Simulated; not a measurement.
## Sc₂SnS₄ in 8 trial structures

Sc₂SnS₄ was placed in 8 structures, borrowed from other compounds or built from prototypes, and relaxed with PBEsol and then r2SCAN+rVV10, symmetry kept. Energies are static, from a final single point; gaps are the least over its mesh and special points. All cells are spin-unpolarised, without nuclear motion, and some may be hypothetical.

```
                 start  ends in  volume (Å³/atom)  energy, r2SCAN+rVV10 (meV/atom)  gap, r2SCAN+rVV10 (eV)    shaken (PBEsol)
Cu2HgI4 type (No. 111)    P-42m             28.90                              340                    1.14      falls 321 meV
K2PdCl4 type (No. 123)   P4/mmm             19.97                              571                   metal      falls 413 meV
 Cu2WS4 type (No. 111)    P-42m             21.08                              535                   metal      falls 320 meV
 Li2WS4 type (No. 121)    I-42m             19.61                              454                   metal      falls 229 meV
 K2MgH4 type (No. 139)   I4/mmm             23.66                              789                   metal         not tested
Cu2HgI4 type (No. 121)    I-42m             28.57                              338                    1.29       falls 27 meV
 Al2ZnS4 type (No. 82)      I-4             24.44                              295                    1.68      falls 158 meV
  Zr2FeS4 type (No. 8)     C2/m             22.95                                0                    1.07  returns (7 atoms)
```
Energies count from the lowest cell; the last column tells what a randomly displaced small cell does when relaxed without symmetry, which tests only the distortions that fit it.

Of the symmetric cells the lowest is the one started from Zr2FeS4 type (No. 8), which ends in C2/m (No. 12), 295 meV an atom below the next (Al2ZnS4 type (No. 82)). With PBEsol some shaken cells land within 15 meV an atom of the lowest symmetric one. Other structures, not tried here, could lie lower.

The cells shaken are PBEsol's, whose volumes can differ from those tabled by ten per cent. The falls are PBEsol's, in meV an atom on the shaken cell's own mesh; a cell that falls isn't a minimum, and its place in the table may change once it distorts.

The cells in order of energy (the first three):
- Zr2FeS4 type (No. 8): C2/m, 22.95 Å³ an atom. Sc is surrounded by 6 S at 2.55–2.64 Å; Sn is surrounded by 6 S at 2.82–2.86 Å; S is surrounded by 3 Sc at 2.60–2.64 Å and 2 Sn at 2.86 Å; S is surrounded by 3 Sc at 2.55 Å and 1 Sn at 2.82 Å.
- Al2ZnS4 type (No. 82): I-4, 24.44 Å³ an atom. Around Sc lie 4 S at 2.45 Å; around Sc lie 4 S at 2.46 Å; around Sn lie 4 S at 2.86 Å; around S lie 2 Sc at 2.45–2.46 Å and 1 Sn at 2.86 Å.
- Cu2HgI4 type (No. 121): I-42m, 28.57 Å³ an atom. Sc is surrounded by 4 S at 2.45 Å; Sn is surrounded by 4 S at 2.76 Å; S is surrounded by 2 Sc at 2.45 Å and 1 Sn at 2.76 Å.

The lowest symmetric cell:
```xyz
7
Lattice="6.6747 -1.8790 1.0668 6.6747 1.8790 1.0668 -2.0638 0.0000 6.0760" Properties=species:S:1:pos:R:3 pbc="T T T"
Sc    5.7712    0.0000    3.9711
Sc   11.4044    0.0000    8.1601
Sn    1.9131    0.0000    4.9988
S     6.4743    0.0000    6.4742
S     0.7587    0.0000    2.4213
S     5.1312    0.0000    1.5004
S    10.7013    0.0000    5.6569
```

Spin-orbit coupling is left out.

Wall-clock times with 7 atoms in the input: r2SCAN+rVV10 single point (8 runs), 11 to 36 s each; PBEsol relaxation (15 runs), 24 s to 4 min each; r2SCAN+rVV10 relaxation (8 runs), 37 s to 2.1 min each. They ran on 4 threads of Arm Neoverse V1 or Arm Neoverse V2. Launch command: `dft run input.yaml --threads 4 --pin off --max-ram 4608MiB --backend cpu --events-out ev --progress --plain --runs-dir out`. This isn't a like-for-like benchmark. The hosts were shared with other jobs. The program was a development build.
